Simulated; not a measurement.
Computed with DFT PBE, scalar-relativistic, plane waves, PAW. All cells share a 420 eV cutoff and Γ-centred k meshes spaced at most about 0.3 Å⁻¹ (2π included). No spin polarisation.

Temperature and zero-point effects are left out.

Two relaxed structures of ZnCd₃Se₃S:

A.

```yaml
crystal:
  lattice:
    - [4.23785, 0.00000, 0.00000]
    - [-2.11892, 3.67008, 0.00000]
    - [0.00000, 0.00000, 14.02319]
  atoms:
    - { symbol: Zn, position: [0.00000, 0.00000, 0.99372] }
    - { symbol: Cd, position: [0.66667, 0.33333, 0.50380] }
    - { symbol: Cd, position: [0.33333, 0.66667, 0.76619] }
    - { symbol: Cd, position: [0.33333, 0.66667, 0.24163] }
    - { symbol: Se, position: [0.66667, 0.33333, 0.69384] }
    - { symbol: Se, position: [0.00000, 0.00000, 0.17036] }
    - { symbol: Se, position: [0.33333, 0.66667, 0.43157] }
    - { symbol: S, position: [0.33333, 0.66667, 0.94889] }
```

B.

```yaml
crystal:
  lattice:
    - [4.25565, 2.45700, 3.45863]
    - [-4.25565, 2.45700, 3.45863]
    - [0.00000, -4.91400, 3.45863]
  atoms:
    - { symbol: Zn, position: [0.99192, 0.99192, 0.99192] }
    - { symbol: Cd, position: [0.50646, 0.99604, 0.50646] }
    - { symbol: Cd, position: [0.99604, 0.50646, 0.50646] }
    - { symbol: Cd, position: [0.50646, 0.50646, 0.99604] }
    - { symbol: Se, position: [0.23749, 0.76242, 0.23749] }
    - { symbol: Se, position: [0.76242, 0.23749, 0.23749] }
    - { symbol: Se, position: [0.23749, 0.23749, 0.76242] }
    - { symbol: S, position: [0.76173, 0.76173, 0.76173] }
```

Question: Which is lower in energy, and by how much?

Answer: B is lower, by 29 meV/atom. A has space group P3m1 (No. 156), 27.3 Å³/atom and a gap of 0.51 eV on its mesh; B has space group R3m (No. 160), 27.1 Å³/atom and a gap of 0.70 eV. Counting S or Se atoms around Cd and Zn (for each partner element, those within 1.25 times its shortest distance or 1.15 times the sum of covalent radii, where it is the nearest in units of that sum or under 1.3), A and B both have Zn 4, Cd 4. Both come from invented guesses.

Kohn–Sham gaps at this level usually fall short of measured ones. Cells relaxed within their symmetry can be saddle points.

B lies 29 meV/atom below A, although both are tetrahedral networks with the same coordination numbers, so the difference must come from stacking and from how the atoms are ordered. B is a slightly distorted zinc blende arrangement, whereas A mixes cubic and hexagonal stacking. Such polytypes of II–VI compounds usually differ very little in energy, so strain is probably the larger part. In A, Zn and S share a bilayer whose in-plane spacing is set largely by the bigger CdSe framework, leaving the Zn–S bonds clearly stretched and the bilayer flattened. In B, Zn bonds mainly to Se and S mainly to Cd, and the network can relax around the small atoms in three dimensions, keeping Zn–S close to its normal length.

The smaller gap of A fits this picture, since stretched bonds tend to lower the antibonding, cation-s-like conduction edge, though the layered ordering may also contribute. The comparison ranks these two orderings only and doesn't show that B resists separation into binary compounds.
